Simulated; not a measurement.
# Two self-consistent states of EuS, rocksalt type

An SCF can end in more than one state. Here EuS, rocksalt type, a borrowed structure type, volume estimated, is run from each state found earlier: which lies lowest, and what else changes?

All numbers below are computed with an electronic-structure code (DFT, PBE, with U_eff = 5.33 eV on Eu f, plane waves, PAW).

## (1) The cell

Symmetry: Fm-3m, No. 225, cubic system. Conventional cell: a = 6.048 Å, b = 6.048 Å, c = 6.048 Å, α = 90.00°, β = 90.00°, γ = 90.00°. Eu (site symmetry m-3m) has 6 S at 3.02 Å as nearest neighbours. S (site symmetry m-3m) has 6 Eu at 3.02 Å as nearest neighbours.

Coordinates:

```
Eu S
1.0
     6.04823    3.02411    3.02411
     3.02411    6.04823    3.02411
     3.02411    3.02411    6.04823
Eu S
2 2
Direct
  0.00000 0.00000 0.00000
  0.50000 0.50000 0.50000
  0.25000 0.25000 0.25000
  0.75000 0.75000 0.75000
```

The states: A, Eu1 up, Eu2 up (collinear spin); B, Eu1 up, Eu2 down (collinear spin). Each run reads its own saved solution as saved_state.

## (2) State A: the run

input.yaml reads:

```yaml
crystal:
  lattice:
    - [6.04822601, 3.02411301, 3.02411301]
    - [3.02411301, 6.04822601, 3.02411301]
    - [3.02411301, 3.02411301, 6.04822601]
  atoms:
    - { symbol: Eu, position: [0.0, 0.0, 0.0], spin: 7.0 }
    - { symbol: Eu, position: [0.5, 0.5, 0.5], spin: 7.0 }
    - { symbol: S, position: [0.25, 0.25, 0.25] }
    - { symbol: S, position: [0.75, 0.75, 0.75] }
kpoints:
  mp_grid: { grid: [6, 6, 6], shift: [0, 0, 0] }
  band_path:
    path:
      - [0.0, 0.0, 0.0]
      - [0.5, 1.0, 0.5]
      - [0.875, 1.25, 0.875]
      - [1.125, 1.125, 0.75]
      - [0.0, 0.0, 0.0]
      - [1.0, 1.0, 1.0]
      - [1.0, 1.25, 0.75]
      - [0.5, 1.0, 0.5]
    npoints: 8
magnetization:
  spin_polarized: true
scf:
  occupations: { method: fermi_dirac, width: 0.0648 }
  lower_state_search: "off"
  max_iter: 200
hamiltonian:
  pseudopotentials: { kind: paw }
  xc: pbe
  hubbard:
    projectors: all-electron-ortho-atomic
    sites: [{ species: Eu, l: f, u_eff: 5.33 }]
basis:
  ecutwfc: 420
  fft_grid_basis: typed
output:
  forces: true
  stress: true
  eigenvalues: true
  bader: true
  populations: true
  elf: true
  write_potential: true
  volumetric_format: npy
  dos:
    e_range: [-12, 8]
    de: 0.05
    projected: { site_lists: { Eu: [Eu], S: [S] } }
checkpoint:
  read: saved_state
```

Log, shortened:

```text
Warning: checkpoint.read: basis.xc_grid differs: saved 1, current 2 (points along each axis for each point of the dense box; where the key is left out runs that use forces, runs that use the stress, dielectric runs by a finite field, finite-displacement phonons, runs of [...]
Warning: RAYON_NUM_THREADS=1 ignored (pool sized by the plan → 1); use --threads N
Eu: projections on atomic orbitals take those of the free atom [Kr 4d10] 4f7 5s2 5p6 5d0 6s2, of charge +0.00 (hamiltonian.pseudopotentials.projection_atoms); the dataset's partial waves leave at most 1.0e-3 of an orbital's norm unspanned inside its sphere
S: projections on atomic orbitals take those of the free atom [Ne] 3s2 3p4, of charge +0.00 (hamiltonian.pseudopotentials.projection_atoms); the dataset's partial waves leave at most 1.6e-7 of an orbital's norm unspanned inside its sphere
[...]
Pseudopotentials: kind: paw
Pseudopotential: Eu, paw, valence charge 17, recommended cutoff 420 eV (normal), Eu.paw
Pseudopotential: S, paw, valence charge 6, recommended cutoff 420 eV (normal), S.paw
Functional definition: PBE
[...]
Crystal: 4 atoms, lattice volume = 110.625 Å³
Basis set: ecut = 420 eV, 2135 PW (Γ), exchange–correlation on 100×100×100 points (8 copies of the dense FFT grid, shifted against one another)
Bands: 36, of which v1, the nominal top of the filled ones, is band 23 counted from 1 (22 counted from 0)
Symmetry: 24 space group operations
Space group: Fm-3m (ITA 225), of the structure as read, at distance tolerance 4.8e-5 Å
[...]
NSCF: frozen V_eff on 57 k-points
SCF converged after 10 iterations
Magnetization: 14.0000 μB (30.0000 up, 16.0000 down)
Absolute magnetization: 14.2684 μB (∫|ρ↑−ρ↓|, with the PAW one-centre terms)
Spin contamination: 0.0179 ħ² per cell (⟨S²⟩ above its minimum at these occupations)
Per-site moments (μB) at R_I (Å): [(6.87566219644182, 1.2474466135312499), (6.8756621964418185, 1.2474466135312499), (-0.06375745630024028, 1.2474466135312499), (-0.06375745630024025, 1.2474466135312499)]
Free energy (F): -19345.230317 eV
[...]
E sigma→0 (E₀):  -19345.230295 eV
Entropy (-TS):   -0.000042 eV (-0.011 meV/atom)
Fermi energy:    8.862264 eV
[...]
--- Forces (eV/Å), atoms counted from 1 ---
  atom   1  Eu    -0.00000000    -0.00000000    -0.00000000
  atom   2  Eu    -0.00000000     0.00000000    -0.00000000
  atom   3  S      0.00000000    -0.00000000     0.00000000
  atom   4  S     -0.00000000    -0.00000000    -0.00000000
[...]
--- Stress (GPa, compression-positive) ---
       -1.568558      -0.002243      -0.002243
       -0.002243      -1.568558      -0.002243
       -0.002243      -0.002243      -1.568558
  P = ⅓ Tr σ = -1.5686 GPa (-15.686 kbar)
--- Band table (eV; the first three rows and the last of 64) ---
[...]
Occupation matrices written to <dir>
--- Löwdin populations: 4 sites ---
  site symbol       q [e]    m [muB]
     0     Eu     16.6300     7.0791
     1     Eu     16.6300     7.0791
     2      S      6.3391    -0.0858
     3      S      6.3391    -0.0858
  spilling = 0.001342 (of n_electrons = 46.000000)
--- Bader charges: 4 sites ---
  site symbol  charge [e]  shift [e]    m [muB]
     0     Eu      1.4214     0.0000     6.9773
     1     Eu      1.4214     0.0000     6.9773
     2      S     -1.4214     0.0000     0.0227
     3      S     -1.4214     0.0000     0.0227
  estimated error of the sums over rays = 2.9e-4 e
```

Wall time 32 s (1 thread of an x86-64 CPU, shared host); peak memory 0.81 GiB.

## (3) What state A looks like

Counts of states in windows (eV from the Fermi level; tetrahedra), total and projected:

```
from    to  total     up  down  Eu d   Eu f   S p
-5.0  -4.0   0.04   0.04  0.00  0.01   0.00  0.02
-4.0  -3.0   3.42   1.88  1.54  0.55   0.08  2.31
-3.0  -2.0   8.18   4.08  4.09  1.21   0.58  6.18
-2.0  -1.0  13.00  12.62  0.37  0.16  12.30  0.51
-1.0   0.0   1.37   1.37  0.00  0.06   1.02  0.28
 0.0   1.0   0.06   0.06  0.00  0.05   0.00  0.00
 1.0   2.0   0.95   0.64  0.32  0.82   0.01  0.07
```

On the mesh the valence top lies at -0.40 eV and the conduction bottom at 0.38 eV on this scale. The bands computed are complete only to about 3.0 eV above the Fermi level.

Gathered by element (positive charge: electrons given up): Löwdin charges also hold the electrons that the projection spills.

```
element  atoms  Bader charge (e)  Bader volume (Å³)  Löwdin charge (e)  Bader moment, size (μB)
     Eu      2             +1.42               21.6              +0.37                     6.98
      S      2             -1.42               33.7              -0.34                     0.02
```

Occupation eigenvalues of the Hubbard shells:

```
atom  shell  spin                         eigenvalues
 Eu1      f    up  0.99 0.99 0.99 1.00 1.00 1.00 1.00
 Eu1      f  down  0.00 0.00 0.00 0.00 0.00 0.00 0.00
 Eu2      f    up  0.99 0.99 0.99 1.00 1.00 1.00 1.00
 Eu2      f  down  0.00 0.00 0.00 0.00 0.00 0.00 0.00
```

The main site moments: Eu1 up, Eu2 up.

## (4) State B: the run

input.yaml: that of step 2 with these lines changed.

```diff
@@ -7,3 +7,3 @@
     - { symbol: Eu, position: [0.0, 0.0, 0.0], spin: 7.0 }
-    - { symbol: Eu, position: [0.5, 0.5, 0.5], spin: 7.0 }
+    - { symbol: Eu, position: [0.5, 0.5, 0.5], spin: -7.0 }
     - { symbol: S, position: [0.25, 0.25, 0.25] }
@@ -12,13 +12,2 @@
   mp_grid: { grid: [6, 6, 6], shift: [0, 0, 0] }
-  band_path:
-    path:
-      - [0.0, 0.0, 0.0]
-      - [0.5, 1.0, 0.5]
-      - [0.875, 1.25, 0.875]
-      - [1.125, 1.125, 0.75]
-      - [0.0, 0.0, 0.0]
-      - [1.0, 1.0, 1.0]
-      - [1.0, 1.25, 0.75]
-      - [0.5, 1.0, 0.5]
-    npoints: 8
 magnetization:
```

Log, shortened:

```text
Warning: checkpoint.read: basis.xc_grid differs: saved 1, current 2 (points along each axis for each point of the dense box; where the key is left out runs that use forces, runs that use the stress, dielectric runs by a finite field, finite-displacement phonons, runs of [...]
Warning: RAYON_NUM_THREADS=1 ignored (pool sized by the plan → 1); use --threads N
Eu: projections on atomic orbitals take those of the free atom [Kr 4d10] 4f7 5s2 5p6 5d0 6s2, of charge +0.00 (hamiltonian.pseudopotentials.projection_atoms); the dataset's partial waves leave at most 1.0e-3 of an orbital's norm unspanned inside its sphere
S: projections on atomic orbitals take those of the free atom [Ne] 3s2 3p4, of charge +0.00 (hamiltonian.pseudopotentials.projection_atoms); the dataset's partial waves leave at most 1.6e-7 of an orbital's norm unspanned inside its sphere
[...]
Pseudopotentials: kind: paw
Pseudopotential: Eu, paw, valence charge 17, recommended cutoff 420 eV (normal), Eu.paw
[...]
Fermi energy:    8.858260 eV
[...]
--- Forces (eV/Å), atoms counted from 1 ---
  atom   1  Eu     0.00000000     0.00000000    -0.00000000
  atom   2  Eu    -0.00000000    -0.00000000     0.00000000
  atom   3  S      0.00000009     0.00000009     0.00000009
  atom   4  S     -0.00000009    -0.00000009    -0.00000009
[...]
--- Stress (GPa, compression-positive) ---
       -1.478727       0.026322       0.026322
        0.026322      -1.478727       0.026322
        0.026322       0.026322      -1.478727
  P = ⅓ Tr σ = -1.4787 GPa (-14.787 kbar)
--- Band table (eV; the first three rows and the last of 64) ---
[...]
Occupation matrices written to <dir>
--- Löwdin populations: 4 sites ---
  site symbol       q [e]    m [muB]
     0     Eu     16.6282     7.0564
     1     Eu     16.6282    -7.0564
     2      S      6.3406    -0.0000
     3      S      6.3406    -0.0000
  spilling = 0.001359 (of n_electrons = 46.000000)
--- Bader charges: 4 sites ---
  site symbol  charge [e]  shift [e]    m [muB]
     0     Eu      1.4206     0.0000     6.9745
     1     Eu      1.4206     0.0000    -6.9745
     2      S     -1.4206     0.0000     0.0000
     3      S     -1.4206     0.0000     0.0000
  estimated error of the sums over rays = 3.0e-4 e
```

Run time: 26 s. Hardware: 1 thread of an x86-64 CPU, shared host; peak memory 0.73 GiB.

## (5) What state B looks like

States per cell by energy window, from dos.tsv and pdos.tsv (tetrahedra; eV from the Fermi level):

```
from    to  total    up  down  Eu d   Eu f   S p
-5.0  -4.0   0.01  0.01  0.01  0.00   0.00  0.01
-4.0  -3.0   3.48  1.74  1.74  0.56   0.07  2.35
-3.0  -2.0   8.50  4.25  4.25  1.22   0.78  6.30
-2.0  -1.0  12.72  6.36  6.36  0.15  12.13  0.39
-1.0   0.0   1.28  0.64  0.64  0.04   0.97  0.26
 0.0   1.0   0.03  0.02  0.02  0.03   0.00  0.00
 1.0   2.0   1.05  0.53  0.53  0.92   0.01  0.07
 2.0   3.0   2.03  1.02  1.02  1.55   0.02  0.15
 3.0   4.0   3.33  1.67  1.67  2.31   0.03  0.23
```

On the mesh the valence top lies at -0.70 eV and the conduction bottom at 0.63 eV on this scale.

Gathered by element (positive charge: electrons given up): Löwdin charges also hold the electrons that the projection spills.

```
element  atoms  Bader charge (e)  Bader volume (Å³)  Löwdin charge (e)  Bader moment, size (μB)
     Eu      2             +1.42               21.6              +0.37                     6.97
      S      2             -1.42               33.7              -0.34                     0.00
```

Eigenvalues of the corrected shells' occupation matrices:

```
atom  shell  spin                         eigenvalues
 Eu1      f    up  0.99 0.99 0.99 1.00 1.00 1.00 1.00
 Eu1      f  down  0.00 0.00 0.00 0.00 0.00 0.00 0.00
 Eu2      f    up  0.00 0.00 0.00 0.00 0.00 0.00 0.00
 Eu2      f  down  0.99 0.99 0.99 1.00 1.00 1.00 1.00
```

The main site moments: Eu1 up, Eu2 down.

## (6) Comparison

```
state  free energy (meV/atom)  largest site moment (μB)  size of the net moment (μB/cell)  gap (eV)  pressure (GPa)  largest force (eV/Å)  SCF cycles
    A                     0.0                      6.88                             14.00      0.78            -1.6                  0.00          10
    B                     1.7                      6.88                              0.00      1.33            -1.5                  0.00           9
```

What this shows: State A wins by 1.7 meV per atom over B. Gaps that take in a band path and gaps read on the mesh alone aren't sampled alike. Every run converged, so convergence alone does not show that a state is the lowest.
